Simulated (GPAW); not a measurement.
A run of GPAW 26.7.0 is set up as follows.

The input run.py:

```python
from ase import Atoms
from ase.dft.bandgap import bandgap
from ase.io import write
from ase.units import GPa
from gpaw import GPAW, PW

atoms = Atoms(['Ti', 'Ti', 'O', 'O'],
              cell=[[1.5047170767, 2.6062464279, 0.0],
                    [-4.5141512302, 2.6062464279, 0.0],
                    [0.0, 0.0, 2.93705863]],
              scaled_positions=[[0.0, 0.0, 0.0],
                                [0.5, 0.5, 0.0],
                                [0.5, 0.8333333333, 0.5],
                                [0.0, 0.3333333333, 0.5]],
              pbc=True)
atoms.set_initial_magnetic_moments([1.0, -1.0, 0.0, 0.0])

calc = GPAW(mode=PW(800),
            xc='LDA',
            kpts={'size': (6, 4, 6), 'gamma': True},
            occupations={'name': 'methfessel-paxton', 'order': 0, 'width': 0.05},
            setups={'Ti': ':d,4.0'},
            nbands=34,
            convergence={'density': 1e-05, 'energy': 1e-05},
            maxiter=150,
            txt='gpaw.txt')
atoms.calc = calc
energy = atoms.get_potential_energy()
forces = atoms.get_forces()
stress = atoms.get_stress()
calc.write('gs.gpw')
write('result.traj', atoms)
print(f'Energy: {energy:.6f} eV')
print('Forces (eV/A):')
print(forces.round(4))
print('Stress (GPa):', (stress / GPa).round(3))
print('Moments:', calc.get_magnetic_moments().round(3))
print('Fermi level:', round(calc.get_fermi_level(), 4), 'eV')
print(f'Gap: {bandgap(calc)[0]:.4f} eV, direct: {bandgap(calc, direct=True)[0]:.4f} eV')
```

Potentials or basis: the program's PAW data sets (release 1.2.1) made for this functional, pw.

Command:

```console
$ OMP_NUM_THREADS=1 python run.py
```

(1) Predict the net moment.

(2) Predict the band gap on the k mesh.

Results:

(1) 0.00 μB per cell.

(2) 0.19 eV.

The LDA+U single point behind this (4 atoms in its input) needed 4.8 min of wall time on one thread of Arm Neoverse V2. The host was shared with other jobs, which can slow a run.
